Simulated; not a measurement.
# Notes on PdSe$_{2}$O$_{5}$

```
CELL_PARAMETERS angstrom
-0.01404 5.53975 0.01399
6.11155 -2.78530 0.05487
2.14546 -0.02286 -6.88054
ATOMIC_POSITIONS crystal
Se 0.43767 0.70500 0.32974
Se 0.74191 0.30933 0.17109
Se 0.53823 0.26541 0.70011
Se 0.22890 0.66587 0.82746
Pd 0.98745 0.99465 0.49021
Pd 0.99077 0.98418 0.01249
O 0.63652 0.76384 0.49889
O 0.93220 0.26779 0.00244
O 0.37553 0.24501 0.50129
O 0.11148 0.73413 0.99022
O 0.42712 0.97912 0.25352
O 0.51909 0.00359 0.77885
O 0.65336 0.73870 0.09574
O 0.89376 0.25058 0.36959
O 0.36812 0.26418 0.87452
O 0.12111 0.75833 0.64850
```

Level: PBE, collinear spin; 420 eV; 4×3×3 (shifted by 0.5, 0.5, 0.5 steps) mesh; cold occupations (width 0.0392 eV); the program, fixed geometry.

The state carries no moments; the state need not be the lowest.

- Contacts: Se–O at 1.51 Å: least valence density 2.21 e/Å³ and ELF 0.73 there, a shared, covalent-like contact. Pd–O at 1.87 Å: least valence density 1.08 e/Å³ and ELF 0.28 there. These are pseudo-fields; inside the PAW spheres they differ from the all-electron ones.
- Electronic structure: The gap on the k mesh is 0.81 eV; the mesh may miss the band edges, so the true gap of this level can be smaller.
- Charges: Bader charges in e: Pd +0.98, Se +1.83 to +2.20, O -1.10 to -0.81. In the mean Se gives up most and O takes most.
- Stress: The pressure is 9.8 GPa (compression positive), so with the atoms held at these fractions the cell would first expand; the forces are large, so a full relaxation may end otherwise. The principal stresses 1.4, 10.9, 17.3 GPa differ, so its shape would change too.
- Forces: The largest is on O16: 9.41 eV/Å, components (-1.09, -5.29, 7.70). It makes 166° with the line to a nearest neighbour, Se4 at 1.51 Å, pointing away from it.

Origin: a strained cell with displaced atoms, so it need not be a known compound. Caveats: an odd or shifted mesh can miss the band edges, so this level's true gap may be smaller; atoms or cell far from equilibrium.

Time and hardware: the run behind this (16 atoms in its input) needed 1.7 min of wall time on 2 threads (processor not recorded). The program was a development build.
